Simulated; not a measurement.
# AlNi: how the settings move a relaxation

Aim: see which settings change the result for AlNi, by how much, and at what cost.

Computed with an electronic-structure code (reference: DFT, PBEsol, PAW with the program's default frozen-core files, scalar-relativistic; relaxation of cell and atoms, unless a step's input says otherwise).

1 further run of the same task is left out (set aside as unsound or not needed).

### Step 1. The starting structure

The structure is cubic, space group Pm-3m (No. 221). Conventional cell: a = 2.881 Å, b = 2.881 Å, c = 2.881 Å, α = 90.00°, β = 90.00°, γ = 90.00°. Around Al (site symmetry m-3m) lie 8 Ni at 2.50 Å. Ni (site symmetry m-3m) has 8 Al at 2.50 Å as nearest neighbours.

Structure file:

```cif
data_structure
_symmetry_space_group_name_H-M 'P 1'
_symmetry_Int_Tables_number 1
_cell_length_a 2.8810
_cell_length_b 2.8810
_cell_length_c 2.8810
_cell_angle_alpha 90.000
_cell_angle_beta 90.000
_cell_angle_gamma 90.000
_cell_volume 23.91
loop_
_atom_site_label
_atom_site_type_symbol
_atom_site_fract_x
_atom_site_fract_y
_atom_site_fract_z
_atom_site_occupancy
Al1 Al 0.00000 0.00000 0.00000 1
Ni1 Ni 0.50000 0.50000 0.50000 1
```

### Step 2. Baseline

Contents of input.yaml:

```yaml
crystal:
  lattice:
    - [2.881, 0.0, 0.0]
    - [0.0, 2.881, 0.0]
    - [0.0, 0.0, 2.881]
  atoms:
    - { symbol: Al, position: [0.0, 0.0, 0.0] }
    - { symbol: Ni, position: [0.5, 0.5, 0.5] }
kpoints:
  mp_grid: { grid: [16, 16, 16] }
scf:
  occupations: { method: fermi_dirac, width: 0.05 }
hamiltonian:
  xc: pbesol
  pseudopotentials: { kind: paw }
relax:
  f_tol: 0.002
  max_steps: 80
  cell: {}
output:
  forces: true
  stress: true
```

Run with:

```
> dft run input.yaml --threads 1 --pin off --max-ram 2560MiB --backend cpu --events-out ev --progress --plain --runs-dir out
```

### Step 3. Changed: preconditioner kerker

Edit input.yaml of step 2 so:

```diff
@@ -12,2 +12,3 @@
   occupations: { method: fermi_dirac, width: 0.05 }
+  mixing: { preconditioner: kerker }
 hamiltonian:
@@ -22 +23,5 @@
   stress: true
+  write_density: true
+  write_potential: true
+  elf: true
+  volumetric_format: npy
```

**Question.** What will these runs give? Wanted: for each run, ending; energy change; pressure; gap; force.

**Answer**, as computed:

| run | ending | energy change | pressure (GPa) | gap (eV) | force (eV/Å) | cycles | time |
| --- | --- | --- | --- | --- | --- | --- | --- |
| reference | converged | 0 | 0.0 | 0.00 | 0.00 | 24 | 12 s |
| 1: preconditioner kerker | converged | 0.0 meV/atom | 0.0 | 0.00 | 0.00 | 25 | 14 s |

Times don't compare one to one where runs were asked for different outputs or read a saved state (see the inputs); cycles may leave out searches for a lower state.

With the changed mixing the energy agrees within 0.5 meV/atom.

**Sources of the measured values.**

The values below are compiled ones for bulk nickel aluminide in the ordered CsCl-type (B2) structure, space group Pm-3m. This phase exists over a range of several atomic per cent about the equiatomic composition, and its cell size and density vary with the nickel content, so the figures are not fine tests of a calculation on stoichiometric NiAl.

Measurements of the cubic cell give a = 2.881 Å [5] and, to fewer figures, 2.88 Å [6]. A third value, 2.865 Å [4], is old and clearly too small for stoichiometric NiAl; 2.881 Å also lies slightly below the modern stoichiometric value.

Density determinations give 5.85 g/cm³ [3], 5.86 g/cm³ [7] and 5.9 g/cm³ [8]. An ideal stoichiometric crystal with the usual cell would have a density of about 5.9 g/cm³.

Elastic measurements give a Young's modulus of 184 GPa at room temperature [2], and the same figure is listed for 20 °C [3]; the two entries may go back to one measurement. An elastic modulus of 293 GPa [1] is unusual, being about half as large again as the accepted polycrystalline value of roughly 190 GPa. Single crystals of NiAl are strongly anisotropic, so a calculated modulus should be averaged over orientations before it is compared with 184 GPa. Thermal softening places the room-temperature modulus somewhat below that of the static lattice.

Sources

[1] a printed reference work, on brazing of ceramics and intermetallic compounds
[2] a printed reference work, on mechanical alloying synthesis of intermetallic compounds
[3] a printed reference work, on stiffness and oxidation resistance of intermetallic compounds
[4] a printed reference work, on lattice parameters of common binary compounds
[5] a printed reference work, on crystal structures of wurtzite, nickel arsenide, caesium chloride compounds
[6] a printed reference work, on crystal lattice parameters listed by structure type
[7] a printed reference work, on refractory metal alloys and structural intermetallic compounds
[8] a printed reference work, on intermetallics and metal matrix composite materials

Of two timed runs behind this (inputs of 2 atoms), the shorter needed 12 s of wall time and the longer 14 s, on one thread of Arm Neoverse V1. Among them: PBEsol relaxation, 12 s. The hosts were shared, so the times are rough. The program was a development build.
